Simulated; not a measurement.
# Two states of MnBr

```
Mn Br
1.0
     3.74234   -0.05082    0.08377
    -1.91518    3.26163    0.04069
     0.13575    0.15451    6.20225
Mn Br
1 1
Direct
  0.03556 0.02852 0.00532
  0.37413 0.71043 0.27123
```

Method: PBE, with U_eff = 5.01 eV on Mn d (all-electron-ortho-atomic projectors); PAW, plane waves to 420 eV, 6×6×3 (shifted by 0, 0.5, 0 steps) mesh, methfessel-paxton occupations (width 0.0113 eV), atoms fixed.

State A: Mn1 up (collinear spin). State B: no moments (no spin polarisation).

Q: Compare the two self-consistent states.

A: State A is lower by 1989.9 meV an atom at zero smearing.

```
state  free energy (meV/atom)  largest moment in a small sphere (μB)  net moment (μB/cell)  gap on mesh (eV)  pressure (GPa)  largest force (eV/Å)
    A                     0.0                                   4.65                  5.41             metal             1.0                  0.39
    B                  1989.9                                   0.00                  0.00              0.43            -2.3                  1.35
```

Origin: a cell with a point defect, so it need not be a known compound. Caveats: another magnetic order, which this cell may not hold, can open a gap; the k mesh is coarse if the cell is a metal; an odd or shifted mesh can miss the band edges, so this level's true gap may be smaller.

Timing: of two timed runs behind this (inputs of 2 atoms), the shorter took 23 s of wall time and the longer 27 s, on one thread (processor not recorded). The program was a development build.
